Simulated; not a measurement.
# Calculated Zr-91 NMR of the central transition for ZrO₂ at a changed volume

Cell: a refined structure from the COD, relaxed with PBE at fixed cell and then changed (volume scaled by 1.02, ions relaxed).

Space group P4_2/nmc:1 (No. 137); a = 3.6199, c = 5.2113 Å.

```csv
site,Wyckoff,site symmetry,x,y,z
Zr,2a,-4m2,0.0000,0.0000,0.0000
O,4d,2mm.,0.0000,0.5000,0.1970
```

One atom of each set is listed.

Method: Kohn–Sham DFT, PBE, plane waves and PAW, scalar-relativistic, 420 eV cutoff, Γ-centred 8×8×6 k-points, Fermi–Dirac smearing 0.02 eV.

Zr-91 has I = 5/2 and Q = -176.0 mb (Pyykkö 2018); at 21.1 T its Larmor frequency is ν₀ = 83.9 MHz. Only the quadrupole interaction is simulated: positions count from each site's isotropic chemical shift, and shift anisotropy, dipolar and J coupling are left out.

Simulated pattern of one Zr site (static powder, Gaussian broadening 9 kHz):

```csv
offset (kHz),height
-177.4,0
-168.2,21
-159.1,100
-149.9,69
-140.7,50
-131.6,41
-122.4,37
-113.3,33
-104.1,31
-94.9,30
-85.8,28
-76.6,27
-67.4,27
-58.3,26
-49.1,25
-40.0,25
-30.8,25
-21.6,25
-12.5,25
-3.3,24
5.8,20
15.0,20
24.2,21
33.3,22
42.5,24
51.7,26
60.8,29
70.0,35
79.1,49
88.3,71
97.5,15
106.6,0
```

(1) Which |C_Q| and η does the pattern imply?

Results:

(1) The pattern spans 253 kHz before broadening and its centre of gravity is at -48.5 kHz, which fixes P_Q; the places of the horns and steps fix η. That gives P_Q = 26.0 MHz, |C_Q| = 26.0 MHz and η = 0.00. The sign of C_Q can't be read from the pattern.

An axis of threefold or higher order runs through Zr, so V_zz lies along it and η is zero.

Without spin–orbit coupling (the program notes it for Zr) the gradients can shift by some per cent, and by up to a factor of two, as the program warns.

Timing: the run behind this (6 atoms in its input) took 12 s of wall time on one thread of Intel Xeon 6975P-C (Granite Rapids), with a peak memory of 0.49 GiB. Launch command: `dft run input.yaml --threads 1 --pin off --max-ram 3072MiB --backend cpu --events-out ev --progress --plain --runs-dir out`. The host was shared, and the program was a development build.
